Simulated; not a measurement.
Cd₂SeS placed in the structure of Ga2AsP (space group No. 160): a relaxation of cell and atoms in a plane-wave code (r2SCAN+rVV10). The starting cell comes from a relaxation with PBEsol.

```yaml
crystal:
  lattice:
    - [2.1035574949, 1.2144894859, 6.880187449]
    - [-2.1035574949, 1.2144894859, 6.880187449]
    - [0.0, -2.4289789719, 6.880187449]
  atoms:
    - { symbol: Cd, position: [0.9964965318, 0.9964965318, 0.9964965318] }
    - { symbol: Cd, position: [0.503675176, 0.503675176, 0.503675176] }
    - { symbol: S, position: [0.6257581255, 0.6257581255, 0.6257581255] }
    - { symbol: Se, position: [0.1240701567, 0.1240701567, 0.1240701567] }
kpoints:
  mp_grid: { grid: [6, 6, 6] }
hamiltonian:
  xc: r2scan
  dispersion: rvv10
scf:
  occupations: { method: fermi_dirac, width: 0.03 }
relax:
  f_tol: 0.01
  cell: {}
  max_steps: 120
output:
  write_density: true
  write_potential: true
  elf: true
  volumetric_format: npy
```

The trajectory has 4 recorded frames, each with positions in Å and forces in eV/Å. The last, and any step after a large change of cell, is solved on a basis re-selected at its cell; pressure is positive in compression.

Step 1: energy 0.0 meV/atom from step 1, largest force component 0.016 eV/Å, pressure +0.68 GPa
```xyz
4
Lattice="2.1036 1.2145 6.8802 -2.1036 1.2145 6.8802 0.0000 -2.4290 6.8802" Properties=species:S:1:pos:R:3:forces:R:3 pbc="T T T"
Cd    0.0000    0.0000   20.5682    0.0000    0.0000    0.0064
Cd    0.0000    0.0000   10.3961    0.0000    0.0000   -0.0105
S     0.0000    0.0000   12.9160    0.0000    0.0000    0.0164
Se    0.0000    0.0000    2.5609    0.0000    0.0000   -0.0124
```

Step 2: energy -0.5 meV/atom from step 1, largest force component 0.024 eV/Å, pressure -0.17 GPa
```xyz
4
Lattice="2.1133 1.2201 6.9139 -2.1133 1.2201 6.9139 0.0000 -2.4403 6.9139" Properties=species:S:1:pos:R:3:forces:R:3 pbc="T T T"
Cd    0.0000    0.0000   20.6679    0.0000    0.0000    0.0188
Cd    0.0000    0.0000   10.4484    0.0000    0.0000   -0.0237
S     0.0000    0.0000   12.9800    0.0000    0.0000    0.0001
Se    0.0000    0.0000    2.5724    0.0000    0.0000    0.0049
```

Step 3: energy -0.6 meV/atom from step 1, largest force component 0.001 eV/Å, pressure 0.00 GPa
```xyz
4
Lattice="2.1115 1.2191 6.9070 -2.1115 1.2191 6.9070 0.0000 -2.4381 6.9070" Properties=species:S:1:pos:R:3:forces:R:3 pbc="T T T"
Cd    0.0000    0.0000   20.6498    0.0000    0.0000    0.0002
Cd    0.0000    0.0000   10.4352    0.0000    0.0000   -0.0014
S     0.0000    0.0000   12.9663    0.0000    0.0000    0.0015
Se    0.0000    0.0000    2.5708    0.0000    0.0000   -0.0003
```

Step 4: energy -0.6 meV/atom from step 1, largest force component 0.002 eV/Å, pressure 0.00 GPa
```xyz
4
Lattice="2.1115 1.2191 6.9070 -2.1115 1.2191 6.9070 0.0000 -2.4381 6.9070" Properties=species:S:1:pos:R:3:forces:R:3 pbc="T T T"
Cd    0.0000    0.0000   20.6498    0.0000    0.0000    0.0001
Cd    0.0000    0.0000   10.4352    0.0000    0.0000   -0.0013
S     0.0000    0.0000   12.9663    0.0000    0.0000    0.0015
Se    0.0000    0.0000    2.5708    0.0000    0.0000   -0.0003
```

In 3 steps the volume changed by +1.1 %; between the first SCF and the last, each on a basis chosen for its cell, the energy fell by 0.6 meV an atom. At the end: space group R3m (No. 160), trigonal; a = 4.223 Å, c = 20.721 Å in the conventional setting, 26.67 Å³ an atom. Cd has 3 S at 2.56 Å and 1 Se at 2.64 Å; Cd has 1 S at 2.53 Å and 3 Se at 2.62 Å; S has 4 Cd at 2.53–2.56 Å; Se has 4 Cd at 2.62–2.64 Å.

Run as `dft run input.yaml --threads 2 --pin off --max-ram 2211MiB --backend cpu --events-out ev --progress --plain --runs-dir out`.

Question: What wall time did it need on 2 threads of Intel(R) Xeon(R) Processor @ 2.50GHz (Skylake/Cascade Lake) (shared host), load about 0.9 per core, and how much host memory at the peak?

Answer: About 3.3 min, with a peak of 0.79 GiB.

The structure was generated, not taken from experiment, and needn't be the ground state; spin polarisation is off.
